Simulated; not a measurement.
The calculation used DFT PBE, scalar-relativistic, plane waves, PAW. All cells share a 420 eV cutoff and Γ-centred k meshes spaced at most about 0.3 Å⁻¹ (about 0.25 or finer for metals, 2π included). No spin polarisation in the final relaxations.

Temperature and zero-point effects are left out.

Compare these two cells of Al3Cu, each relaxed at this level.

A. Space group R-3m (No. 166), trigonal, a = 8.827 Å, c = 2.745 Å. Al is surrounded by 2 Cu at 2.71 Å, 6 Al at 2.71–2.75 Å, 2 Cu at 3.14 Å and 4 Al at 3.14 Å; Cu is surrounded by 6 Al at 2.71 Å, 2 Cu at 2.75 Å and 6 Al at 3.14 Å.

B. Space group P-6m2 (No. 187), hexagonal, a = 2.818 Å, c = 8.848 Å. Al on a site of symmetry -6m2 has 12 Al at 2.82–2.88 Å; Al on a site of symmetry 3m is surrounded by 3 Cu at 2.61 Å and 9 Al at 2.82–2.88 Å; Cu has 6 Al at 2.61 Å and 6 Cu at 2.82 Å.

**Question.** Which is lower in energy, and by how much?

**Answer.** B is lower, by 107 meV/atom. A has Al and Cu ordered on bcc sites, space group R-3m (No. 166), 15.4 Å³/atom and no gap on its mesh; B has Al and Cu ordered on hcp sites, space group P-6m2 (No. 187), 15.2 Å³/atom and no gap. Counting all near atoms (those within 1.25 times the shortest distance at each site; a plus sign parts nearer from farther groups), A has Al 8+6, Cu 8+6 and B has Al 12, Cu 12. Both come from invented guesses. A third cell relaxed alike, in R-3m, lies 36 meV/atom below the lower of the two.

Cells relaxed within their symmetry can be saddle points.

Timing: 3 of the runs behind this (PBE cell relaxation; inputs of 4 atoms) took 3.5 to 7.5 min of wall time each, on one thread of Intel Xeon at 2.5 GHz (Skylake/Cascade Lake). Launch command: `dft run input.yaml --threads 1 --pin off --max-ram 2560MiB --backend cpu --events-out ev --progress --plain --runs-dir out`. The hosts were shared, and the program was a development build.
